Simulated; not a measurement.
# A decomposition energy, worked out: SmO

These are results of an electronic-structure code, DFT PBE, scalar-relativistic, plane waves, PAW, and for the lanthanide a 4f-in-core norm-conserving potential, not measurements. All cells share a 690 eV cutoff and Γ-centred k meshes spaced at most about 0.3 Å⁻¹ (about 0.25 or finer for metals, 2π included). No spin polarisation.

Energies over the elements count from the elements' standard structures at the same level (O₂ as a molecule), with no fitted energy shifts.

These are static total energies at zero pressure. In SmO Fm-3m an odd number of valence electrons (the lanthanide is held trivalent, its 4f shell in the core) allows no gap without spin; another valence of the lanthanide, a larger cell or a magnetic state could open one.

A trial structure of SmO (reached from: ZrAs type (Fm-3m); relaxed: space group Fm-3m (No. 225), a = 4.951 Å) has a formation energy of -2.738 eV/atom. At its composition the lowest mixture among the elements and 2 reference phases computed alike (others may be missing) consists of these:

```
       phase   source  ΔE_f (eV/atom)
  Sm (solid)  element           0.000
Sm2O3 (Ia-3)      COD          -3.434
```

Question: Write the balanced decomposition and find its energy per atom, per formula unit and per mole of formula units.

Answer: Balancing Sm and O gives 3 SmO → Sm + Sm2O3. The left side holds 6 atoms, and the products take 1/6 (Sm) and 5/6 (Sm2O3) of them. The mixture therefore lies at 1/6 × (0.000) + 5/6 × (-3.434) = -2.862 eV/atom. The reaction energy is -2.862 − (-2.738) = -0.124 eV/atom. Times 2 atoms that is -0.248 eV per SmO, and times 96.485 it is -24 kJ per mole of SmO. Decomposition is downhill, so the trial structure is unstable against this mixture.

The lanthanide is trivalent by construction, without f bands, f moments or other valences. The reference runs of the other elements, and any phases without the lanthanide, used 420 eV, which shifts energies against them by under 10 meV/atom. The lanthanide's reference is the lowest of its hcp, dhcp and fcc cells.
